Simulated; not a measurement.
Heating and cooling a random packing of CoNi3W8

A packing of 24 atoms, thrown in at random and pushed apart as soft spheres with like charges further apart (2 Co, 6 Ni, 16 W) went through Langevin stages in a fixed cell of 15.39 Å³/atom, at one k point, without spin and with a Fermi–Dirac width of kT (0.05 eV at least). Method: DFT PBE, scalar-relativistic, plane waves, PAW.

```csv
thermostat (K),duration (fs),friction (1/fs),cutoff (eV),mean T (K),mean P (GPa),mean square displacement (Å²)
4410,72,0.030,320,3618,9.7,0.16
4410,156,0.030,420,4583,18.0,0.38
3180,132,0.030,420,2919,10.8,0.18
1760,135,0.030,420,1632,2.0,0.20
300,177,0.030,420,437,-8.3,0.09
```

Means run over the second half of a stage; pressure includes the kinetic part; displacements count from the stage's start, the atoms' common shift taken off. In so short a run the atoms moved about a bond length or less in the hot stages, so this is an annealed packing, not a quenched equilibrium liquid.

Cell and atoms were then relaxed on coarser meshes and computed once more: Plane waves to 420 eV, a k mesh through Γ of 3×3×4 on the computed 24-atom cell and Gaussian smearing (0.10 eV); no spin polarisation.

**Question.** What structure is left?

**Answer.** One draw of many: 14.55 Å³/atom with no gap on the mesh, 0.20 eV/atom above the elements' standard states (static lattices, no corrections for gases) (a random packing after short dynamics, relaxed).

Counting as bonded all pairs within 1.3 times the summed covalent radii:

```csv
atom → neighbour,mean count,mean length (Å),spread (Å)
Co → Co,1.00,2.51,0.00
Co → Ni,2.50,2.71,0.25
Co → W,9.00,2.75,0.31
Ni → Co,0.83,2.71,0.25
Ni → Ni,3.00,2.63,0.16
Ni → W,9.17,2.83,0.31
W → Co,1.12,2.75,0.31
W → Ni,3.44,2.83,0.31
W → W,10.62,3.04,0.42
```

Angles between all pairs of such bonds at an atom (mean ± spread): 97 ± 34° at Co, 96 ± 34° at Ni, 95 ± 35° at W.

```
CELL_PARAMETERS angstrom
6.89305 0.66925 0.06363
0.67357 6.75587 0.49566
0.06703 0.49717 7.61073
ATOMIC_POSITIONS crystal
W 0.99388 0.02294 0.39569
W 0.74367 0.75457 0.44387
W 0.72429 0.81662 0.09104
W 0.12898 0.62968 0.51672
W 0.60105 0.15016 0.86396
W 0.34554 0.59053 0.84977
W 0.88256 0.41383 0.26299
W 0.98339 0.52914 0.88617
W 0.51475 0.48140 0.56191
W 0.37699 0.94052 0.28068
W 0.10071 0.69780 0.15398
W 0.88455 0.32704 0.63615
W 0.97637 0.12791 0.02724
W 0.97946 0.91733 0.76233
W 0.24593 0.23014 0.72156
W 0.47561 0.54923 0.21296
Ni 0.33520 0.92023 0.95708
Ni 0.60917 0.09039 0.54278
Ni 0.27562 0.29432 0.38003
Ni 0.28971 0.27633 0.06320
Ni 0.33336 0.89014 0.60802
Ni 0.64309 0.76847 0.76827
Co 0.63453 0.17153 0.21460
Co 0.68118 0.43837 0.96297
```

The final mesh leaves forces up to 0.40 eV/Å and stresses up to 0.3 GPa: the relaxation ran on a coarser mesh, so the cell's shape, its bonds and its energy belong partly to that mesh.

The relaxation stopped before its thresholds.

The k mesh is coarse. Spin-orbit coupling is left out, which matters for the bands of heavy elements. Spin polarisation was left out, and a magnetic state may lie lower.

Cost: 6 runs of about 56 core-minutes in all (earlier runs that led there not counted), on Arm Neoverse V2 (shared hosts).